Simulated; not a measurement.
Below is a relaxed structure of Al2As5. The cell was found from a structure generator's guess, not taken from experiment.

Method: DFT PBE, scalar-relativistic, plane waves, PAW. Cutoff 420 eV, Γ-centred mesh, Gaussian smearing, no spin polarisation.

```xyz
7
Lattice="4.3882 -3.8611 0.0000 4.3882 3.8611 0.0000 -1.1352 0.0000 5.0090" Properties=species:S:1:pos:R:3 pbc="T T T"
Al    1.4854    0.0000    2.0629
Al    6.1558    0.0000    2.9460
As    0.0000    0.0000    0.0000
As    4.6341   -2.0561    3.4242
As    3.0071   -2.0561    1.5848
As    3.0071    2.0561    1.5848
As    4.6341    2.0561    3.4242
```

Energies over the elements count from the elements' standard structures at the same level, with no fitted energy shifts.

Problem. What space group does it have?

Solution. C2/m (No. 12). Conventional cell: a = 8.776 Å, b = 7.722 Å, c = 5.136 Å, β = 102.8°. Around Al lie 5 As at 2.54–2.60 Å; As on a site of symmetry 2/m has 2 Al at 2.54 Å and 4 As at 2.77 Å; around As on a site of symmetry 1 lie 1 As at 2.46 Å, 2 Al at 2.58–2.60 Å and 1 As at 2.77 Å.

Problem. How far does it lie from the elements in energy?

Solution. 0.00 eV/atom. The formation energy is too near zero to say whether this cell lies below the elements.

Problem. Is it a metal?

Solution. Yes, bands cross the Fermi level on the 6×6×6 mesh.

Problem. From what recipe could a structure generator have reached it?

Solution. One such recipe: species swapped into a database cell of Rb2Te5 (C2/m, No. 12). Other recipes can lead to the same cell.

The last run used a 6×6×6 mesh for its 7-atom cell and Gaussian smearing of 0.10 eV. For metals, differences of a few meV/atom aren't resolved. An odd number of electrons in the primitive cell allows no gap without spin; a larger cell or a magnetic state could open one. The cell is a metal run without spin; a magnetic state may lie lower. The reference form of As is held partly by dispersion forces, which this level lacks. A structure relaxed within its symmetry needn't be a true minimum. Another cell of the same search, in P3m1, lies 185 meV/atom lower, so this cell isn't the stable form at this level.

Run times: 3 of the runs behind this (PBE cell relaxation; inputs of 7 to 14 atoms) needed 3.1 to 17 min of wall time each, on one thread of Intel Xeon at 2.7 GHz. Launch command: `dft run input.yaml --threads 1 --pin off --max-ram 2560MiB --backend cpu --events-out ev --progress --plain --runs-dir out`. The hosts were shared with other jobs. The program was a development build.
